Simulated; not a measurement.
Calculated with an electronic-structure code: FeSb, settings compared

Launch command:

```bash
dft run input.yaml --threads 1 --pin off --max-ram 2560MiB --backend cpu --events-out ev --progress --plain --runs-dir out
```

Input:

```yaml
crystal:
  lattice:
    - [5.43793458, 2.71896729, 2.71896729]
    - [2.71896729, 5.43793458, 2.71896729]
    - [2.71896729, 2.71896729, 5.43793458]
  atoms:
    - { symbol: Fe, position: [0.0, 0.0, 0.0], spin: 2.6 }
    - { symbol: Fe, position: [0.5, 0.5, 0.5], spin: 2.6 }
    - { symbol: Sb, position: [0.25, 0.25, 0.25] }
    - { symbol: Sb, position: [0.75, 0.75, 0.75] }
kpoints:
  mp_grid: { grid: [6, 6, 6], shift: [0, 0, 0] }
magnetization:
  spin_polarized: true
scf:
  occupations: { method: fermi_dirac, width: 0.0293 }
hamiltonian:
  pseudopotentials: { kind: paw }
  xc: pbe
basis:
  ecutwfc: 420
output:
  forces: true
  stress: true
  eigenvalues: true
```

Origin of the cell: a known structure type with other elements, at an estimated volume, so it need not be a known compound.

Output of this run (shortened):

```
SCF iter   1: F=—  HF=-21926.683318 eV  Δρ=3.17e-2  dr2=1.83e-1  dr2_m=6.89e-1  M=5.776 μB ∫|m|=6.072 μB
SCF iter   2: F=—  HF=-21927.171670 eV  Δρ=2.28e-2  dr2=2.21e-1  dr2_m=2.56e-1  M=5.669 μB ∫|m|=5.982 μB
SCF iter   3: F=—  HF=-21928.112538 eV  Δρ=9.52e-3  dr2=1.24e-1  dr2_m=4.20e-2  M=5.228 μB ∫|m|=5.665 μB  defer=69
SCF iter   4: F=—  HF=-21928.134686 eV  Δρ=1.17e-2  dr2=2.32e-1  dr2_m=1.79e-2  M=5.110 μB ∫|m|=5.571 μB  defer=182
SCF iter   5: F=—  HF=-21928.178508 eV  Δρ=9.12e-3  dr2=4.21e-2  dr2_m=1.16e-2  M=5.081 μB ∫|m|=5.547 μB  defer=182
[… 9 lines left out …]
SCF iter  15: F=—  HF=-21928.152137 eV  Δρ=5.63e-5  dr2=2.66e-6  dr2_m=6.14e-7  M=5.112 μB ∫|m|=5.578 μB  defer=183  recentre
SCF iter  16: F=—  HF=-21928.152137 eV  Δρ=1.45e-5  dr2=3.51e-7  dr2_m=1.39e-8  M=5.112 μB ∫|m|=5.578 μB  defer=183
SCF iter  17: F=—  HF=-21928.152137 eV  Δρ=8.96e-6  dr2=1.10e-7  dr2_m=8.01e-9  M=5.112 μB ∫|m|=5.578 μB  defer=183
SCF iter  18: F=—  HF=-21928.152137 eV  Δρ=2.93e-6  dr2=9.13e-9  dr2_m=1.16e-9  M=5.112 μB ∫|m|=5.578 μB  defer=183
SCF iter  19: F=-21928.152137 eV  HF=-21928.152137 eV  Δρ=7.09e-7  dr2=4.50e-10  dr2_m=7.97e-11  M=5.112 μB ∫|m|=5.578 μB
an SCF along what the orbitals of the run's state read of its open shells (or to have them read: on a GPU, or by another smearing), with 12 of the crystal's symmetry operations given up, reac […]
SCF converged after 19 iterations
Magnetization: 5.1117 μB (33.5559 up, 28.4441 down)
Absolute magnetization: 5.5819 μB (∫|ρ↑−ρ↓|, with the PAW one-centre terms)
Spin contamination: 0.2024 ħ² per cell (⟨S²⟩ above its minimum at these occupations)
Per-site moments (μB) at R_I (Å): [(2.586747, 1.121574), (2.586747, 1.121574), (-0.043813, 1.121574), (-0.043813, 1.121574)]
Free energy (F): -21928.152137 eV
Harris-Foulkes:  -21928.152137 eV  (|F-HF|=3.86e-10)
Internal energy: -21928.128288 eV  (E = F + TS)
E sigma→0 (E₀):  -21928.140212 eV
Entropy (-TS):   -0.023849 eV (-5.962 meV/atom)
Fermi energy:    12.907308 eV
--- Per-component energies (eV) ---
  E_band       = -858.044202
  E_kinetic    = 1110.799899
  E_local      = -8126.893228  (includes V_loc(G=0)·N_el)
  E_nonlocal   = 1177.098608
  E_hartree    = 3538.402561
  E_xc         = -508.595542
  E_vxc        = -490.848695  (∫ρ·V_xc dr)
  E_paw        = -11894.167163  (= ΣΔE_a)
  E_vpaw       = -1605.005835  (= ΣTr[D̂ρ^β])
  E_aug_tail   = 0.001815  (compensation charges beyond the density's cutoff)
  E_ewald      = -7224.775238
  E_smearing   = -0.023849  (= −TS)
  Σ components = -21928.152137   (vs F -21928.152137, Δ=0.00e0)
--- Forces (eV/Å), atoms counted from 1 ---
  atom   1  Fe     0.000000     0.000000     0.000000
  atom   2  Fe     0.000000    -0.000000     0.000000
  atom   3  Sb    -0.000000     0.000000    -0.000000
  atom   4  Sb    -0.000000     0.000000    -0.000000
  max |Σ_I F_I| component: 0.0 eV/Å
--- Stress (GPa, compression-positive) ---
       -2.750594       0.104046       0.104046
        0.104046      -2.750594       0.104046
        0.104046       0.104046      -2.750594
  P = ⅓ Tr σ = -2.7506 GPa (-27.506 kbar)
```

The same input was run again with these changes:

1. `scf.initial_density.chi_scale` default → 0.0; `hamiltonian.hubbard` default → { sites: [{ species: Fe, l: d, u_eff: 1.0 }], double_counting: fll }
2. `scf.convergence.dr2_threshold` default → 1.0e-08; `kpoints.mp_grid.shift` [0, 0, 0] → [0.5, 0.5, 0.5]
3. `scf.lower_state_search` default → "off"

```tsv
run	end	SCF iterations	P (GPa)	max force component (eV/Å)	gap on mesh (eV)	moment (μB)	ΔE(σ→0) (meV/atom)
base	converged	23	-2.75	0.000	none	5.11	0
1	cut by time	51	–	–	–	–	–
2	converged	20	-2.78	0.000	none	5.11	-1.22
3	converged	14	-2.75	0.000	none	5.11	0.00
```

Energies are compared only where functional, datasets, charge and starting cell are the same.

Caveats of the base run: no spin-orbit coupling, though heavy elements are present; one start, so the magnetic state may not be the lowest; the k mesh is coarse if the cell is a metal.

The base run ran for 74 s on 1 thread of Arm Neoverse V2, on a shared host, peak memory 0.81 GiB, from the program's own first density.
